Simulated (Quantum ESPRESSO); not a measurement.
Here is a Quantum ESPRESSO 7.5 calculation.

The input pw.in:

```
&CONTROL
  calculation = 'scf'
  prefix = 'pwscf'
  outdir = './tmp'
  pseudo_dir = './pseudo'
  tprnfor = .true.
  tstress = .true.
  disk_io = 'nowf'
/
&SYSTEM
  ibrav = 0
  nat = 2
  ntyp = 2
  ecutwfc = 55
  ecutrho = 440
  nbnd = 18
  occupations = 'smearing'
  smearing = 'fd'
  degauss = 0.00367493
/
&ELECTRONS
  conv_thr = 4d-10
  electron_maxstep = 120
  mixing_beta = 0.3
/
ATOMIC_SPECIES
Ti    47.8670 ti_pbe_v1.4.uspp.F.UPF
As    74.9216 As.pbe-n-rrkjus_psl.0.2.UPF
CELL_PARAMETERS angstrom
   0.0000000000    2.8815700000    2.8815700000
   2.8815700000    0.0000000000    2.8815700000
   2.8815700000    2.8815700000    0.0000000000
ATOMIC_POSITIONS angstrom
Ti     0.0000000000    0.0000000000    0.0000000000
As     4.3223550000    4.3223550000    4.3223550000
K_POINTS automatic
8 8 8 0 0 0
HUBBARD {ortho-atomic}
U Ti-3d 8.0
```

Potentials or basis: SSSP 1.3 efficiency PBE.

Command:

```sh
$ OMP_NUM_THREADS=1 pw.x -in pw.in > pw.out
```

**Question.** Predict the band gap on the k mesh.

**Answer.** None (metal or under the smearing width).

**Question.** Predict the pressure.

**Answer.** 6.2 GPa.

Eigenvalues of the final occupation matrices:
| site | spin | trace | eigenvalues |
| --- | --- | --- | --- |
| Ti 1 3d | each | 1.07 | 0.03 0.03 0.33 0.33 0.33 |

Caveat: U without spin polarisation on a metal has little footing; the U is typed as a test and isn't derived for this compound.

Timing: the PBE+U single point behind this (2 atoms in its input) took 34 s on one thread of Arm Neoverse V1. The host was shared with other jobs, which can slow a run.
